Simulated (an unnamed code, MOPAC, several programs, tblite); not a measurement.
**LaBi (honeycomb monolayer) from semi-empirical methods to plane-wave DFT**

A free-standing honeycomb monolayer of LaBi, relaxed with r2SCAN in the unnamed code, was computed with several methods. The sheet's in-plane cell has a = 5.394 Å, b = 5.394 Å (γ = 120.0°), and its outermost atoms lie 0.00 Å apart along the normal. Around La lie 3 Bi at 3.11 Å; around Bi lie 3 La at 3.11 Å. Spin-unpolarised throughout. Whether this structure exists isn't addressed.

```
La Bi
1.0
     5.39407    0.00000    0.00000
    -2.69703    4.67140    0.00000
     0.00000    0.00000   24.60000
La Bi
1 1
Direct
  0.33333 0.66667 0.33327
  0.66667 0.33333 0.33339
```
The sheet repeats along a and b alone.

Gaps and times are for a single point on this cell. Times are rough, from shared hosts (Arm Neoverse V2), and each method has its own mesh and cell size. A dagger marks a closed or tiny gap in a crystal that DFT finds insulating: a failure of the method or a wrong SCF state. PM6 (MOPAC) and PM7 (MOPAC): levels, charges or heat of formation failed a check of plausibility, so no values are given. PM6 (MOPAC), PM7 (MOPAC), GFN1-xTB (tblite) treat a cluster of cells at its zone centre, which samples few k points: where these miss a band edge, the gap comes out too large for that reason alone. Gaps from k meshes are read at a limited set of points (mesh, symmetry points, PBE's band edges), so each method's own least gap may be somewhat smaller. xTB and the PM methods were fitted mostly to molecules, and can miss a solid's gap by electronvolts. d marks a direct gap, i an indirect one (no mark: not told apart), a dash a value that wasn't computed or didn't pass its checks.

```csv
method,kind,gap (eV),atoms computed,processor time
PM6 (MOPAC),semi-empirical,–,8,–
GFN1-xTB (tblite),tight binding,0.00†,8,–
PM7 (MOPAC),semi-empirical,–,8,–
light PBE (260 eV and a coarse mesh),light plane-wave,1.26 i,2,3.1 s
PBE,semilocal,1.26 i,2,10 s
r2SCAN,semilocal,1.66 i,2,29 s
```

Against r2SCAN (1.66 eV) and with closed or daggered gaps left aside, the nearest gap at the points sampled is that of PBE (-0.40 eV) and the farthest that of light PBE (260 eV and a coarse mesh) (-0.40 eV). r2SCAN is only a yardstick of convenience: semilocal gaps usually lie below measured ones, which GLLB-SC and hybrids aim to mend.

Runs without a result: GFN2-xTB (tblite) (single point), GLLB-SC (GPAW) (single point), PBE/single zeta (GPAW) (single point).

Spin-orbit coupling is left out; in compounds of Pb, Bi, Tl or Hg it can lower a gap by up to about 1 eV, split its edges or invert the bands.
